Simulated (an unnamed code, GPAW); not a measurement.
CaICl: PBE in single-zeta orbitals, run from Python

These are simulated results from GPAW 26.7.0, not measurements. The cell was built from a prototype and was relaxed with r2SCAN in plane waves (unnamed code). It may be hypothetical. It is a single sheet, repeated along a and b, with vacuum along c. All runs are without spin polarisation.

In-plane lattice: a = 4.145 Å, b = 4.145 Å, γ = 120.0°; thickness between the outer nuclei 3.54 Å. Around Ca lie 3 Cl at 2.82 Å and 3 I at 3.14 Å; around Cl lie 3 Ca at 2.82 Å; around I lie 3 Ca at 3.14 Å.

The basis is minimal: single zeta, one radial function for each shell that the log's basis lists. It describes the filled bands fairly and the empty ones poorly.

run.py reads:

```python
import json
from ase import Atoms
from gpaw import GPAW, PW, FermiDirac

atoms = Atoms(['Ca', 'Cl', 'I'],
              cell=[[4.145262, 0.0, -0.0], [-2.072631, 3.589902, 0.0], [-0.0, 0.0, 31.21177]],
              scaled_positions=[[0.333333, 0.666667, 0.294114], [0.666667, 0.333333, 0.34216], [0.666667, 0.333333, 0.228784]],
              pbc=True)
calc = GPAW(mode='lcao', basis='sz(dzp)', h=0.2, xc='PBE', kpts={'size': (6, 6, 1), 'gamma': True},
            occupations=FermiDirac(0.02), maxiter=100, legacy_gpaw=True, txt='gpaw.txt')
atoms.calc = calc
res = {'energy': atoms.get_potential_energy(force_consistent=True)}
res['electrons'] = calc.get_number_of_electrons()
res['k'] = calc.get_ibz_k_points().tolist()
res['levels'] = [calc.get_eigenvalues(kpt=i).tolist() for i in range(len(res['k']))]
points = [[0.0, 0.0, 0.0], [0.5, 0.0, 0.0], [0.333333, 0.333333, 0.0], [0.0, 0.5, 0.0]]
bands = calc.fixed_density(kpts=points, symmetry='off', txt='bands.txt')
res['points'] = [bands.get_eigenvalues(kpt=i).tolist() for i in range(len(points))]
json.dump(res, open('results.json', 'w'))
print('free energy (eV):', round(res['energy'], 5))
```

Command: `python run.py`.

The log gpaw.txt, trimmed of paths, versions and times, then the last line on the terminal. An iter line gives the energy in eV and the logarithms of the changes of orbitals (plane waves alone) and density (c: converged):

```
___ ___ ___ _ _ _
 |   |   |_  | | | |

 | | | | | . | | | |

 |__ |  _|___|_____|  26.7.0
 |___|_|

Input parameters:
  basis: sz(dzp)
  h: 0.2
  kpts: {gamma: True,
         size: (6, 6, 1)}
  maxiter: 100
  mode: lcao
  occupations: {fixmagmom: False,
                name: fermi-dirac,
                width: 0.02}
  xc: PBE

System changes: positions, numbers, cell, pbc, initial_charges, initial_magmoms

Initialize ...

species:
  Ca:
    name:    Calcium
    Z:       20.0
    valence: 10
    core:    10
    charge:  0.0  # [|e|]
    compensation charges:
      type: gauss
      rc: 0.37  # [Å]
      lmax: 2
    cutoffs:
      filter: 2.10  # [Å]
      core: 1.17  # [Å]
    projectors
    | kind |    occ | energy [eV] | rcut [Å] |

    |------|--------|-------------|----------|

    |   3s |  2.000 |     -47.086 |    1.175 |

    |   4s |  2.000 |      -3.766 |    1.175 |

    |   3p |  6.000 |     -28.008 |    1.154 |

    |    p |        |      -0.797 |    1.154 |

    |    d |        |       0.000 |    0.937 |

    LCAO basis set for Ca:
      Name: sz(dzp)
      Number of radial functions: 5
      Number of spherical harmonics: 13
        l=0, rc=3.8906 Bohr: 3s-sz confined orbital
        l=0, rc=10.7812 Bohr: 4s-sz confined orbital
        l=1, rc=4.4531 Bohr: 3p-sz confined orbital
        l=1, rc=13.9219 Bohr: 4p-sz confined orbital
        l=2, rc=8.8594 Bohr: 3d-sz confined orbital
      Number of RI-basis functions 0

  Cl:
    name:    Chlorine
    Z:       17.0
    valence: 7
    core:    10
    charge:  0.0  # [|e|]
    compensation charges:
      type: gauss
      rc: 0.25  # [Å]
      lmax: 2
    cutoffs:
      filter: 1.40  # [Å]
      core: 1.49  # [Å]
    projectors
    | kind |    occ | energy [eV] | rcut [Å] |

    |------|--------|-------------|----------|

    |   3s |  2.000 |     -20.689 |    0.794 |

    |   3p |  5.000 |      -8.594 |    0.794 |

    |    s |        |       6.523 |    0.794 |

    |    p |        |      18.617 |    0.794 |

    |    d |        |       0.000 |    0.794 |

    LCAO basis set for Cl:
      Name: sz(dzp)
      Number of radial functions: 2
      Number of spherical harmonics: 4
        l=0, rc=5.1719 Bohr: 3s-sz confined orbital
        l=1, rc=6.2656 Bohr: 3p-sz confined orbital
      Number of RI-basis functions 0

  I:
    name:    Iodine
    Z:       53.0
    valence: 7
    core:    46
    charge:  0.0  # [|e|]
    compensation charges:
      type: gauss
      rc: 0.37  # [Å]
      lmax: 2
    cutoffs:
      filter: 2.06  # [Å]
      core: 2.90  # [Å]
    projectors
    | kind |    occ | energy [eV] | rcut [Å] |

    |------|--------|-------------|----------|

    |   5s |  2.000 |     -17.382 |    1.164 |

    |   5p |  5.000 |      -7.088 |    1.164 |

    |    s |        |       9.829 |    1.164 |

    |    p |        |      20.123 |    1.164 |

    |    d |        |       0.000 |    1.164 |

    LCAO basis set for I:
      Name: sz(dzp)
      Number of radial functions: 2
      Number of spherical harmonics: 4
        l=0, rc=5.8750 Bohr: 5s-sz confined orbital
        l=1, rc=7.5156 Bohr: 5p-sz confined orbital
      Number of RI-basis functions 0

Reference energy: -224606.614294  # eV

Spin-paired calculation

Convergence criteria:
 Maximum [total energy] change in last 3 cyles: 0.0005 eV / valence electron
 Maximum integral of absolute [dens]ity change: 0.0001 electrons / valence electron
 Maximum integral of absolute [eigenst]ate change: 4e-08 eV^2 / valence electron
 Maximum number of scf [iter]ations: 100
 (Square brackets indicate name in SCF output, whereas a 'c' in
 the SCF output indicates the quantity has converged.)

Symmetries present (total): 1

  ( 1  0  0)
  ( 0  1  0)
  ( 0  0  1)

36 k-points: 6 x 6 x 1 Monkhorst-Pack grid + [1/12,1/12,0.000000]
20 k-points in the irreducible part of the Brillouin zone
       k-points in crystal coordinates                weights
   0:     0.00000000    0.00000000    0.00000000          1/36
   1:     0.00000000    0.16666667    0.00000000          2/36
   2:     0.00000000    0.33333333    0.00000000          2/36
   3:     0.00000000    0.50000000    0.00000000          1/36
   4:     0.16666667   -0.33333333    0.00000000          2/36
   5:     0.16666667   -0.16666667    0.00000000          2/36
   6:     0.16666667    0.00000000    0.00000000          2/36
   7:     0.16666667    0.16666667    0.00000000          2/36
   8:     0.16666667    0.33333333    0.00000000          2/36
   9:     0.16666667    0.50000000    0.00000000          2/36
          ...
  19:     0.50000000    0.50000000    0.00000000          1/36

Wave functions: LCAO
  Diagonalizer: Serial LAPACK
  Atomic Correction: dense with blas
  Data-type: complex

Occupation numbers: Fermi-Dirac:
  width: 0.0200  # eV

Eigensolver
   LCAO using direct dense diagonalizer

Densities:
  Coarse grid: 16*16*156 grid
  Fine grid: 32*32*312 grid
  Total Charge: 0.000000

Density mixing:
  Method: separate
  Backend: msr1
  Linear mixing parameter: 0.05
  old densities: 10
  Width of damping distribution: 1.1
  Damping of long wavelength oscillations: 20

Hamiltonian:
  XC and Coulomb potentials evaluated on a 32*32*312 grid
  Using the PBE Exchange-Correlation functional
  Interpolation: tri-quintic (5. degree polynomial)
  Poisson solver: FastPoissonSolver using
    Stencil: 8*3+1=25 point O(h^6) finite-difference Laplacian
    FFT axes: [np.int64(0), np.int64(1), np.int64(2)]
    FST axes: []

XC parameters: PBE with 2 nearest neighbor stencil

Total number of cores used: 1

Number of atoms: 3
Number of atomic orbitals: 21
Number of bands in calculation: 13
Number of valence electrons: 24
Bands to converge: occupied
Positions:
   0 Ca    -0.000002    2.393269    9.179819    ( 0.0000,  0.0000,  0.0000)
   1 Cl     2.072633    1.196633   10.679419    ( 0.0000,  0.0000,  0.0000)
   2 I      2.072633    1.196633    7.140754    ( 0.0000,  0.0000,  0.0000)

Unit cell:
           periodic     x           y           z      points  spacing
  1. axis:    yes    4.145262    0.000000   -0.000000    16     0.2244
  2. axis:    yes   -2.072631    3.589902    0.000000    16     0.2244
  3. axis:    yes   -0.000000    0.000000   31.211770   156     0.2001

  Lengths:   4.145262   4.145262  31.211770
  Angles:   90.000000  90.000000 120.000001

Effective grid spacing dv^(1/3) = 0.2266

iter:   1    -9.537173        c
iter:   2    -9.518576        c -1.36
iter:   3    -9.439161        c -1.39
iter:   4    -9.436517        c -2.03
iter:   5    -9.436035c       c -2.80
iter:   6    -9.436029c       c -3.08
iter:   7    -9.436024c       c -3.56
iter:   8    -9.436023c       c -4.53c

Converged after 8 iterations.

Energy contributions relative to reference atoms: (reference = -224606.614294)

Kinetic:        +24.856792
Potential:      -21.418703
External:        +0.000000
XC:             -13.113606
Entropy (-ST):   -0.000000
Local:           +0.239493
SIC:             +0.000000
--------------------------
Free energy:     -9.436023
Extrapolated:    -9.436023

Showing only first 2 kpts
 Kpt  Band  Eigenvalues  Occupancy
  0    10     -4.84378    2.00000
  0    11     -4.84297    2.00000
  0    12     -0.97771    0.00000

  1    10     -5.57079    2.00000
  1    11     -5.01471    2.00000
  1    12     -1.15544    0.00000

Fermi level: -2.72290

Gap: 3.212 eV
Transition (v -> c):
  (s=0, k=0, n=11, [0.00, 0.00, 0.00]) -> (s=0, k=19, n=12, [0.50, 0.50, 0.00])
Direct/indirect transitions are different
Direct gap: 3.794 eV
Transition at: (s=0, k=10, n=11, [0.33, -0.33, 0.00])

free energy (eV): -9.43602
```

The gap in the log is over the mesh alone; results.json adds the listed points. PBE in single-zeta orbitals gives a gap of 3.21 eV. On the same cell, plane-wave PBE (unnamed code, 12×12×1 k points and the special points) gives a gap of 3.06 eV and r2SCAN a gap of 3.42 eV; on shared hosts these took about 26 and 69 core-seconds on the 3-atom cell. Spin-orbit coupling, left out in all these runs, can cut or reorder the gap by tenths of an eV, up to about 1 eV with Pb or Bi.

No spin-orbit coupling is included; it can move band edges with weight on the heavy atoms by tenths of an eV.
